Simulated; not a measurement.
Screening candidate structures of LaSi₂Ir₂

All numbers below come from DFT PBE, scalar-relativistic, plane waves, PAW. The screen uses 420 eV, coarse Γ-centred meshes (up to 0.6 Å⁻¹ on the start cell), Gaussian smearing of 0.2 eV, tolerances of 0.08 eV/Å and 0.8 GPa and 16 steps at most, with the symmetry of each start kept. No spin polarisation. Energies are free energies per atom, good to about 0.1 eV/atom between metallic cells, end volumes are rough, and groups of ends are read at 0.1 Å.

The candidates are structure types from databases with the species swapped and random cells on Wyckoff sites, with guessed sizes.

| # | made from | sites | V start (Å³/atom) |
| --- | --- | --- | --- |
| 1 | random sites (P4/mmm) | La 1b; Si 2f; Ir 1d, 1c | 21.1 |
| 2 | random sites (P-1) | La 1h; Si 1f, 1a; Ir 2i | 19.5 |
| 3 | random sites (P-3m1) | La 2d; Si 2d, 2c; Ir 3f, 1b | 20.2 |
| 4 | random sites (Fmm2) | La 4a; Si 8c; Ir 8b | 19.7 |
| 5 | random sites (R-3m) | La 6c; Si 9d, 3b; Ir 9e, 3a | 19.8 |
| 6 | random sites (Cm) | La 2a; Si 4b; Ir 4b | 18.8 |
| 7 | random sites (P4/mmm) | La 2f; Si 4k; Ir 2e, 1c, 1d | 20.8 |
| 8 | random sites (R-3m) | La 3a; Si 6c; Ir 6c | 20.8 |
| 9 | random sites (P6_3/mmc) | La 2b; Si 4f; Ir 2d, 2a | 17.5 |
| 10 | random sites (Pnnn) | La 2a; Si 4e; Ir 4k | 18.9 |
| 11 | random sites (P-6m2) | La 1e; Si 1b, 1c; Ir 2h | 17.9 |
| 12 | random sites (P4/mbm) | La 2d; Si 4g; Ir 2b, 2a | 19.2 |
| 13 | YbB2C2 cell (P4_2/mmc) | La 2e; Si 4m; Ir 4k | 14.7 |
| 14 | random sites (Pmmm) | La 2s; Si 2i, 2n; Ir 2r, 2t | 20.2 |
| 15 | SrCu2Sb2 cell (P4/nmm) | La 2c; Si 2c, 2a; Ir 2c, 2b | 17.4 |
| 16 | random sites (P4mm) | La 1b; Si 2c; Ir 2c | 19.4 |
| 17 | random sites (P6/mmm) | La 2c; Si 3g, 1a; Ir 2e, 2d | 18.6 |
| 18 | Y2InCu2 cell (P4/mbm) | La 2a; Si 4g; Ir 4h | 19.3 |
| 19 | PrMn2Ge2 cell (I4/mmm) | La 2a; Si 4d; Ir 4e | 18.7 |
| 20 | random sites (R-3m) | La 3b; Si 6c; Ir 6c | 20.3 |
| 21 | random sites (C2/m) | La 2d; Si 4g; Ir 2c, 2a | 19.5 |
| 22 | random sites (Immm) | La 2d; Si 4j; Ir 4e | 22.2 |
| 23 | PrP2Pd2 cell (I4/mmm) | La 2a; Si 4e; Ir 4d | 15.6 |
| 24 | random sites (P4/mmm) | La 1a; Si 1d, 1c; Ir 2e | 20.0 |
| 25 | random sites (Pmmm) | La 1f; Si 2t; Ir 2l | 21.2 |
| 26 | EuMn2Sb2 cell (P-3m1) | La 1a; Si 2d; Ir 2d | 21.4 |
| 27 | BaP2Pd2 cell (P4/mmm) | La 1a; Si 2e; Ir 2h | 17.7 |
| 28 | random sites (I4/mcm) | La 4c; Si 8h; Ir 8e | 18.7 |

Question: What does the screen give?

Answer: The lowest end has space group I4/mmm (No. 139) and 17.8 Å³/atom; only candidate 23 reaches it. The lowest start before relaxing, candidate 15, ends close behind. 1 other end lies within 0.1 eV/atom of it, so the top isn't resolved yet.

```
 #  E start (eV/atom)  E end (eV/atom)  end group  V end (Å³/atom)       finished  same end as
23               0.20             0.00     I4/mmm             17.8            yes            -
15               0.05             0.03     P4/nmm             17.8            yes            -
19               0.26             0.15     I4/mmm             18.3            yes            -
 4               2.74             0.17       Fmmm             17.6  stopped early            -
26               0.55             0.33      P-3m1             20.3            yes            -
27               0.96             0.33     P4/mmm             18.4            yes            -
20               2.72             0.56       R-3m             17.3  stopped early            -
 2               2.12             0.56        P-1             19.0  stopped early            -
18               1.08             0.61     P4/mbm             16.9            yes            -
 6               3.38             0.69         Cm             19.6  stopped early            -
 9               1.69             0.73   P6_3/mmc             20.8            yes            -
10               3.10             0.77       Pnnn             19.4  stopped early            -
 3               2.86             0.79      P-3m1             19.5            yes            -
13              10.91             0.80   P4_2/mmc             17.6  stopped early            -
21               1.70             0.91       C2/m             19.3            yes            -
 8               4.40             0.97       R-3m             19.0  stopped early            -
28               2.15             0.97     I4/mcm             19.6            yes            -
24               1.01             0.97     P4/mmm             20.0            yes            -
 7               1.27             1.01     P4/mmm             25.0            yes            -
22              11.79             1.05       Immm             28.7            yes            -
 1               1.10             1.06     P4/mmm             21.7            yes            -
16               3.70             1.12       P4mm             20.6            yes            -
14               7.10             1.26       Pmmm             24.8  stopped early            -
11               2.34             1.42      P-6m2             24.6            yes            -
17               5.69             1.82     P6/mmm             32.0            yes            -
12               3.16             2.12     P4/mmm             26.6            yes            -
25              13.23             2.24       Pmmm             25.0  stopped early            -
 5               3.77             2.31      Pn-3m             23.0            yes            -
```

Energies count from the lowest end; groups are read at 0.1 Å. Cells stopped early, at the step cap or the time limit, are upper bounds. Ends are matched loosely, so a merged end can be a slightly distorted copy, and ends listed apart can be strained forms of one structure.

These runs have no spin–orbit coupling, which can matter for Ir. The runs shown took about 98 CPU minutes on Intel(R) Xeon(R) Processor @ 2.50GHz (Skylake/Cascade Lake), a shared host. Some candidate types were left out of the draw beforehand, so a known form may be missing.
